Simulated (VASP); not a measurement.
Set up this calculation in VASP 6.6.1, as the native input.

```yaml
Task: single point
Functional: PBEsol
Potentials_or_basis: VASP PAW PBE potentials, release 64 (Pd, Te)
Cutoff: 520 eV
k_mesh: 5 × 5 × 5
Occupations: gaussian, width 0.05 eV
Spin: collinear spin, ferromagnetic start
Starting_moments: "[0.5, 0.0, 0.0] μB"
Hubbard_terms: Pd d U = 2 eV
Further_INCAR_settings: ALGO = Normal; EDIFF = 1e-06
```

The structure of Te2Pd lies in POSCAR:

```
Te2Pd
1.0
    0.0000000000      3.3374898800      3.3374898800
    3.3374898800      0.0000000000      3.3374898800
    3.3374898800      3.3374898800      0.0000000000
Pd Te
1 2
Direct
    0.0000000000      0.0000000000      0.0000000000
    0.2500000000      0.2500000000      0.2500000000
    0.7500000000      0.7500000000      0.7500000000
```

Measurements of this composition are mostly on another form, of space group No. 164.

One way to write it, as run:

INCAR

```
SYSTEM = Te2Pd
  PREC = Accurate
  ENCUT = 520
  EDIFF = 1E-6
  ISMEAR = 0
  SIGMA = 0.05
  LREAL = .FALSE.
  LASPH = .TRUE.
  NELM = 80
  ALGO = Normal
  ISIF = 2
  LWAVE = .FALSE.
  LCHARG = .FALSE.
  ISPIN = 2
  MAGMOM = 0.5 0 0
  LORBIT = 11
  LMAXMIX = 4
  LDAU = .TRUE.
  LDAUTYPE = 2
  LDAUL = 2 -1
  LDAUU = 2 0
  LDAUJ = 0 0
  LDAUPRINT = 1
  GGA = PS
```

KPOINTS

```
Automatic mesh
0
G
  5 5 5
  0 0 0
```

Potentials or basis: VASP PAW PBE potentials, release 64 (Pd, Te).

Command:

```sh
$ cat potpaw_PBE.64/Pd/POTCAR potpaw_PBE.64/Te/POTCAR > POTCAR
$ mpirun -np 1 vasp_std > vasp.out
```

It gave:

```yaml
Pressure: -1.5 GPa
Band_gap_on_the_k_mesh: none (metal or under the smearing width)
Net_moment: 0.00 μB per cell
Valence_electrons_inside_the_program's_atomic_spheres: Pd 9.56; Te 3.26
```

Caveat: the PAW data sets were made with another functional, which shifts forces and pressure a little; the U is typed as a test and isn't derived for this compound.

It took 19 s on 1 thread of Intel(R) Xeon(R) Platinum 8559C (Emerald Rapids), on a shared host, peak memory 0.23 GiB.
